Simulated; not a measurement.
This input for LaCoO3 (perovskite structure) was spoiled on purpose:

```yaml
crystal:
  lattice:
    - [3.8373538682, 0.0, 0.0]
    - [0.0, 3.8373538682, 0.0]
    - [0.0, 0.0, 3.8373538682]
  atoms:
    - { symbol: La, position: [0.0, 0.0, 0.0] }
    - { symbol: Co, position: [0.5, 0.5, 0.5], spin: 4.0 }
    - { symbol: O, position: [0.0, 0.5, 0.5] }
    - { symbol: O, position: [0.5, 0.5, 0.0] }
    - { symbol: O, position: [0.5, 0.0, 0.5] }
basis:
  ecutwfc: 420
  ecutrho_ratio: 4
kpoints:
  mp_grid: { grid: [1, 1, 1] }
hamiltonian:
  xc: pbe
scf:
  occupations: { method: gaussian, width: 0.05 }
  max_iter: 50
output:
  forces: true
  stress: true
magnetization:
  spin_polarized: true
```

Launched as:
```sh
dft run input.yaml --threads 4 --pin off --max-ram 8192MiB --backend cpu --events-out ev --progress --plain --runs-dir out
```

What the program printed:

```
Warning: where an SCF of this run starts from atoms to list the orders of its open shells, Co (site 1, from 0) starts with 3.00 μB on its 3d shell, in the place of the 4.00 μB that the deck gives it: its open shells can hold no more by Hund's first rule. To start from spheres of the given moment, type scf.initial_density.shell_occupations: []
```

```
SCF iter   1: F=—  HF=-13070.922960 eV  |F-HF|=—  |Δ(HF+E_count)|=         —  Δρ=4.62e-2 (↑4.62e-2 ↓4.56e-2)  dr2=1.93e0  dr2_m=5.00e-1  M=3.786 μB ∫|m|=3.797 μB  β_m=0.30  ethr=3.10e-3  ⟨swp⟩=4.0  Hψ=214  notcnv=0
Mixer restart at iter 1: flushing history
SCF iter   2: F=—  HF=-13070.943912 eV  |F-HF|=—  |Δ(HF+E_count)|=   2.10e-2  Δρ=3.50e-2 (↑3.35e-2 ↓3.50e-2)  dr2=7.90e-1  dr2_m=3.57e-1  M=4.000 μB ∫|m|=4.019 μB  β_m=0.58  ethr=3.10e-3  ⟨swp⟩=2.0  Hψ=101  notcnv=0  defer=4
SCF iter   3: F=—  HF=-13071.147507 eV  |F-HF|=—  |Δ(HF+E_count)|=   2.04e-1  Δρ=5.08e-2 (↑8.38e-3 ↓5.08e-2)  dr2=1.38e0  dr2_m=2.83e-1  M=4.000 μB ∫|m|=4.083 μB  β_m=0.50  ethr=1.72e-3  ⟨swp⟩=2.0  Hψ=108  notcnv=0  defer=4
SCF iter   4: F=—  HF=-13071.318382 eV  |F-HF|=—  |Δ(HF+E_count)|=   1.71e-1  Δρ=1.78e-2 (↑9.33e-3 ↓1.78e-2)  dr2=1.27e-1  dr2_m=7.89e-2  M=4.000 μB ∫|m|=4.109 μB  β_m=0.75  ethr=1.72e-3  ⟨swp⟩=2.5  Hψ=103  notcnv=0  defer=4
SCF iter   5: F=—  HF=-13071.381204 eV  |F-HF|=—  |Δ(HF+E_count)|=         —  Δρ=1.10e-2 (↑5.84e-3 ↓1.10e-2)  dr2=9.30e-2  dr2_m=1.99e-2  M=4.000 μB ∫|m|=4.126 μB  β_m=0.75  ethr=2.77e-4  ⟨swp⟩=2.5  Hψ=112  notcnv=0  defer=4
Mixer restart at iter 5: flushing history
SCF iter   6: F=—  HF=-13071.388356 eV  |F-HF|=—  |Δ(HF+E_count)|=   7.15e-3  Δρ=1.19e-2 (↑9.75e-3 ↓1.19e-2)  dr2=1.32e-1  dr2_m=1.23e-3  M=4.000 μB ∫|m|=4.157 μB  β_m=0.53  ethr=2.02e-4  ⟨swp⟩=2.5  Hψ=120  notcnv=0  defer=4
...
SCF 1 converged in 16 iterations: F = -13071.376467 eV  dr2 = 4.73e-8
Symmetry: 12 space group operations
SCF 2 converged in 8 iterations: F = -13071.463273 eV  dr2 = 2.02e-8
...
SCF iter   1: F=—  HF=-13071.463273 eV  |F-HF|=—  |Δ(HF+E_count)|=         —  Δρ=3.82e-6 (↑3.82e-6 ↓3.06e-6)  dr2=2.01e-8  dr2_m=1.75e-9  M=4.000 μB ∫|m|=4.166 μB  β_m=0.30  ethr=4.38e-11  ⟨swp⟩=1.5  Hψ=267  notcnv=0
SCF iter   2: F=—  HF=-13071.463273 eV  |F-HF|=—  |Δ(HF+E_count)|=   1.04e-9  Δρ=2.22e-5 (↑2.07e-6 ↓2.22e-5)  dr2=1.93e-7  dr2_m=7.17e-8  M=4.000 μB ∫|m|=4.166 μB  β_m=0.64  ethr=4.36e-11  ⟨swp⟩=4.5  Hψ=174  notcnv=0  recentre
SCF iter   3: F=—  HF=-13071.463273 eV  |F-HF|=—  |Δ(HF+E_count)|=   8.91e-9  Δρ=4.68e-5 (↑1.14e-6 ↓4.68e-5)  dr2=9.18e-7  dr2_m=2.92e-7  M=4.000 μB ∫|m|=4.166 μB  β_m=0.82  ethr=4.36e-11  ⟨swp⟩=2.0  Hψ=71  notcnv=0
SCF iter   4: F=-13071.463273 eV  HF=-13071.463273 eV  |F-HF|=1.22e-9  |Δ(HF+E_count)|=   1.08e-8  Δρ=1.38e-6 (↑1.38e-6 ↓1.17e-6)  dr2=1.54e-9  dr2_m=2.93e-10  M=4.000 μB ∫|m|=4.166 μB  ethr=4.36e-11  ⟨swp⟩=1.5  Hψ=162  notcnv=0
```

```
SCF 3 converged in 4 iterations: F = -13071.463273 eV  dr2 = 1.54e-9
SCF converged after 4 iterations
Magnetization: 4.0000 μB (25.0000 up, 21.0000 down)
Absolute magnetization: 4.1683 μB (∫|ρ↑−ρ↓|, with the PAW one-centre terms)
Per-site moments (μB) at R_I (Å): [(-0.02539, 1.11929), (2.46757, 0.79145), (0.40470, 0.79145), (0.40470, 0.79145), (0.40470, 0.79145)]
Free energy (F): -13071.463273 eV
E sigma→0 (E₀):  -13071.449872 eV
Entropy (-TS):   -0.026800 eV (-5.360 meV/atom)
Fermi energy:    13.293807 eV
--- Forces (eV/Å), atoms counted from 1 ---
  atom   1  La     0.00000000     0.00000000     0.00000000
  atom   2  Co     0.00000000     0.00000000     0.00000000
  atom   3  O      0.00000000     0.00000000     0.00000000
  atom   4  O      0.00000000     0.00000000     0.00000000
  atom   5  O      0.00000000     0.00000000     0.00000000
--- Stress (GPa, compression-positive) ---
       35.430855      -4.606857      -4.606857
       -4.606857      35.430855      -4.606857
       -4.606857      -4.606857      35.430855
  P = ⅓ Tr σ = 35.4309 GPa (354.309 kbar)
```

Q: What is wrong with it?

A: One k-point for a small cell. Against the sound input: kpoints.mp_grid.grid: [8, 8, 8] → [1, 1, 1] (the cap on iterations is only a precaution).

The run converged all the same; its pressure of 35 GPa shows the fault against the sound run's. Its energy lies 2119 meV/atom from the sound one. It ran for 2.1 s on 4 threads of Arm Neoverse V2, with other jobs on the host, peak memory 0.31 GiB. The run before the change (PBE, 420 eV, 8×8×8 mesh) gave:

```tsv
run	P (GPa)	gap on the mesh (eV)	cell moment (μB)	largest force component (eV/Å)
sound	0.0	metal	1.64	0.000
spoiled	35.4	0.06	4.00	0.000
```

The two runs also differ in their start: the sound one had the moments 0.00, 1.55, 0.00, 0.00, 0.00 μB typed, and went on from the state of an earlier run.

The start was a prototype's sites filled with these elements; the Crystallography Open Database holds the compound in this structure. The ideal cubic cell shuts out tilts of the octahedra, which such structures often take.

Of that run: Compounds of this kind are often insulators, Mott or charge-transfer ones with an open 3d shell, so the metal found may come from the functional, which lacks a U or exact exchange, or from the structure.
